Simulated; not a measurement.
Theory: DFT PBE, scalar-relativistic, plane waves, PAW. Settings of the last relaxation (12-atom cell): 420 eV, 12×12×2 k points, Gaussian smearing of 0.02 eV, no spin polarisation.

Formation energies are uncorrected and refer to the elements' standard structures at the same level.

Question: Propose a candidate for a trigonal narrow-gap semiconductor made of Hf, Se and Zr, with a gap near 0.4 eV, a formation energy near −1.36 eV/atom and about 29 Å³ per atom, in a cell of 12 atoms.

Answer: HfZr3Se8, space group P-3m1 (No. 164). Zr on a site of symmetry -3m has 6 Se at 2.70 Å; around Zr on a site of symmetry 3m lie 6 Se at 2.70 Å; around Hf lie 6 Se at 2.69 Å; Se on its first site has 3 Zr at 2.70 Å; 3 more sites not described.

Space group P-3m1 (No. 164). a = 3.792 Å, b = 3.792 Å, c = 27.706 Å, α = 90.00°, β = 90.00°, γ = 120.00°
```csv
atom,site,symmetry,x,y,z
Zr,1a,-3m.,0.0000,0.0000,0.0000
Zr,2c,3m.,0.0000,0.0000,0.2488
Hf,1b,-3m.,0.0000,0.0000,0.5000
Se,2d,3m.,0.6667,0.3333,0.1915
Se,2d,3m.,0.6667,0.3333,0.4434
Se,2d,3m.,0.6667,0.3333,0.6940
Se,2d,3m.,0.6667,0.3333,0.9428
```

- Volume per atom: 28.7 Å³
- Density: 5.2 g/cm³
- Energy over the elements: −1.356 eV/atom
- Gap on the 12×12×2 mesh of the 12-atom cell: 0.41 eV

It was reached by relaxing an invented guess, and it needn't be the stable form of this composition. The answer needn't be unique; the calculation gave this one.

Weakly bound directions are ill-defined at this level, which has no dispersion term. Spin–orbit coupling, which can matter for Hf, is left out. Kohn–Sham gaps at this level usually fall short of measured ones. The reference form of Se is held partly by dispersion forces, which this level lacks. A structure relaxed within its symmetry needn't be a true minimum.

Wall times with 12 atoms in the input, where recorded: PBE single point, 4.6 s; PBE cell relaxation, 58 s. They ran on 4 threads of Arm Neoverse V1. Launch command: `dft run input.yaml --threads 4 --pin off --max-ram 8192MiB --backend cpu --events-out ev --progress --plain --runs-dir out`. The times give a sense of scale, and aren't a controlled comparison. The hosts were shared, and the program was a development build.
